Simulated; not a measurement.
**Relaxing nickel (simple cubic)**

Level of theory: DFT, PBE, plane waves (420 eV) with PAW, scalar-relativistic.

k-point mesh 12×12×12, Fermi-Dirac smearing 0.05 eV, starting moments 0.80, -0.80 μB. Cell and atoms relax.

Starting structure:

```
CELL_PARAMETERS angstrom
0.00000 2.27759 2.27759
2.27759 0.00000 2.27759
2.27759 2.27759 0.00000
ATOMIC_POSITIONS crystal
Ni 0.00000 0.00000 0.00000
Ni 0.50000 0.50000 0.50000
```

What cell does the relaxation end in?

Pm-3m with a = 2.324 Å; 12.55 Å³ per atom against 11.81 at the start (6.3 %).

How much energy does the relaxation gain?

22.6 meV per atom.

Path of the relaxation (the plane waves are chosen anew near the end, which can shift the energy a little):

```
step  E − E(final) (meV/atom)  V (Å³/atom)  P (GPa)  max force (eV/Å)
   0                    22.56       11.815    10.36             0.000
   1                     6.25       12.159     5.12             0.000
   2                     0.30       12.514     0.50             0.000
   3                     0.26       12.554     0.03             0.000
   4                     0.00       12.554     0.01             0.000
```

Which magnetic state does it end in?

non-magnetic.

The PBE relaxation behind this (2 atoms in its input) took 27 s on one thread (processor not recorded). The program was a development build.
